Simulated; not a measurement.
**Structure optimisation: tin, hcp**

Level of theory: DFT, PBE, plane waves (420 eV) with PAW, scalar-relativistic.

k-point mesh 11×11×6, Fermi-Dirac smearing 0.1 eV, no spin polarisation. Cell and atoms relax.

Starting structure:

```yaml
crystal:
  lattice:
    - [3.4098662044, 0.0, 0.0]
    - [-1.7049331022, 2.9530307565, 0.0]
    - [0.0, 0.0, 5.5683115117]
  atoms:
    - { symbol: Sn, position: [0.3333333333, 0.6666666667, 0.25] }
    - { symbol: Sn, position: [0.6666666667, 0.3333333333, 0.75] }
hamiltonian:
  xc: pbe
  pseudopotentials:
    kind: paw
    paw:
      Sn: "pseudopotentials/Sn.paw"
basis:
  ecutwfc: 420
  fft_grid_basis: typed
kpoints:
  mp_grid: { grid: [11, 11, 6], shift: [0, 0, 0] }
magnetization:
  spin_polarized: false
scf:
  occupations: { method: fermi_dirac, width: 0.1 }
relax:
  max_steps: 60
  f_tol: 0.01
  cell: {}
```

**Question.** The pressure at the start is -0.5 GPa. By how much does the volume change?

**Answer.** From 28.03 to 27.73 Å³ per atom, -1.1 %. The final cell has a = 3.377 Å, c = 5.615 Å (c/a = 1.663).

**Question.** How much energy does the relaxation gain?

**Answer.** 2.0 meV per atom.

Cost: the PBE relaxation behind this (2 atoms in its input) needed 19 s (wall time) on one thread of Intel Xeon Platinum 8259CL (Skylake/Cascade Lake). Launch command: `dft run input.yaml --threads 1 --pin off --max-ram 3584MiB --backend cpu --events-out ev --progress --plain --runs-dir out`. The host was shared, so the time is rough. The program was a development build.
